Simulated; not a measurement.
# Y2Lu4O9 (B-type sites, C2/m) by several functionals

All numbers come from a PAW code. No magnetic order. The prototype was imposed, so other structures may be more stable.

The cell is Y2Lu4O9 on the sites of the B-type structure (relaxed group C2/m); cell and atoms were relaxed with r2SCAN. It is monoclinic, C2/m (No. 12); a = 13.891 Å, b = 3.414 Å, c = 8.471 Å, β = 100.7° in the conventional setting, 13.16 Å³ an atom. Around Y lie 7 O at 2.22–2.50 Å; around Lu lie 6 O at 2.15–2.40 Å; around Lu lie 7 O at 2.20–2.69 Å; around O lie 3 Lu at 2.19–2.36 Å and 2 Y at 2.45 Å; around O lie 4 Lu at 2.15–2.21 Å; around O lie 3 Y at 2.22–2.50 Å and 1 Lu at 2.23 Å; around O lie 2 Lu at 2.16 Å and 2 Y at 2.26–2.41 Å; around O lie 6 Lu at 2.40–2.69 Å.

```xyz
15
Lattice="6.9454 -1.7070 -0.0237 6.9454 1.7070 -0.0237 -1.5414 0.0000 8.3294" Properties=species:S:1:pos:R:3 pbc="T T T"
Y     8.0739    0.0000    4.0189
Y     4.2756    0.0000    4.2631
Lu   -0.8192    0.0000    6.8042
Lu    9.3954    0.0000    1.0947
Lu    2.9540    0.0000    7.1874
Lu   13.1686    0.0000    1.4779
O     1.3314    0.0000    2.2995
O    11.4170    0.0000    0.2309
O    10.3973    0.0000    3.0836
O     5.9989    0.0000    2.8027
O     6.3505    0.0000    5.4794
O     6.9454    0.0000   -0.0237
O     0.9325    0.0000    8.0512
O     1.9521    0.0000    5.1985
O    11.0181    0.0000    5.9826
```

On this one geometry the levels give:

| level | k mesh | gap (eV) | kind | edges | least direct gap (eV) |
| --- | --- | --- | --- | --- | --- |
| PBE | 8×8×4 | 3.85 | indirect | Γ → Y₂ | 3.98 |
| PBE+SOC | 8×8×4 | 3.78 | indirect | Γ → Y₂ | 3.85 |
| r2SCAN | 8×8×4 | 4.34 | indirect | Γ → Y₂ | 4.44 |
| HSE06 | 4×4×2 | 5.52 | indirect | Γ → Y₂ | 5.67 |
| PBE0 | 4×4×2 | 6.27 | indirect | Γ → Y₂ | 6.40 |

PBE: smearing of 0.02 eV; the others have fixed occupations.
Wave cutoffs: 420 eV, 500 eV (r2SCAN).

The HSE06 gap is indirect, 5.52 eV (Γ to Y₂), below the direct gap of 5.67 eV at Γ. Spin-orbit coupling changes the PBE gap by -0.08 eV, to 3.78 eV.

r2SCAN covers 29 % of the step from PBE to HSE06. For gaps to 0.1 eV, spin-orbit coupling (up to 0.13 eV here) has to be included. All these functionals give a gap of the same kind, indirect.

r2SCAN (ground state on 6×6×4): The clamped-ion dielectric constant comes out as a tensor with principal values 3.99, 4.15, 4.18. Born charges, averaged over directions: Y +3.73, Lu +3.63 to +3.71, O -2.51 to -2.43 e. The program notes that the ground state's band table doesn't vouch for all the bands that the response reads.

Only the levels marked +SOC include spin-orbit coupling.

The meshes of the hybrids are coarse, so their gaps aren't converged to the digits shown.

Cost: 8 timed runs behind this (inputs of 15 atoms) took 23 s to 6.9 min of wall time each (median 2.6 min), on one NVIDIA H100 GPU, with 2 threads of AMD EPYC 7R13 (Zen 3). Of these: r2SCAN single point, 23 s; PBE band structure, 80 s; PBE0 single point, 2.3 min; HSE06 single point, 2.9 min; r2SCAN relaxation, 4.9 min; PBE relaxation, 5.1 min. The times give a sense of scale, and aren't a controlled comparison. The hosts were shared with other jobs. The program was a development build.
